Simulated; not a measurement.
Relaxing rubidium (hcp)

Theory: DFT, PBE, plane waves (420 eV) with PAW, scalar-relativistic.

k-point mesh 7×7×4, Fermi-Dirac smearing 0.1 eV, no spin polarisation. Cell and atoms relax.

Starting structure:

```yaml
crystal:
  lattice:
    - [4.9756623956, 0.0, 0.0]
    - [-2.4878311978, 4.3090500353, 0.0]
    - [0.0, 0.0, 8.1252566921]
  atoms:
    - { symbol: Rb, position: [0.3333333333, 0.6666666667, 0.25] }
    - { symbol: Rb, position: [0.6666666667, 0.3333333333, 0.75] }
hamiltonian:
  xc: pbe
  pseudopotentials:
    kind: paw
    paw:
      Rb: "pseudopotentials/Rb.paw"
basis:
  ecutwfc: 420
  fft_grid_basis: typed
kpoints:
  mp_grid: { grid: [7, 7, 4], shift: [0, 0, 0] }
magnetization:
  spin_polarized: false
scf:
  occupations: { method: fermi_dirac, width: 0.1 }
relax:
  max_steps: 60
  f_tol: 0.01
  cell: {}
```

Question: What cell does the relaxation end in?

Answer: P6_3/mmc with a = 5.039 Å, c = 8.305 Å (c/a = 1.648); 91.32 Å³ per atom against 87.10 at the start (4.8 %).

Question: How much energy does the relaxation gain?

Answer: 2.1 meV per atom.

Path of the relaxation (the plane waves are chosen anew near the end, which can shift the energy a little):

```
step  E − E(final) (meV/atom)  V (Å³/atom)  P (GPa)  max force (eV/Å)
   0                     2.10       87.104     0.15             0.000
   1                     1.68       87.563     0.13             0.000
   2                     0.00       91.317     0.01             0.000
   3                     0.00       91.317     0.01             0.000
```

Time and hardware: the PBE relaxation behind this (2 atoms in its input) took 17 s of wall time on one thread (processor not recorded). The program was a development build.
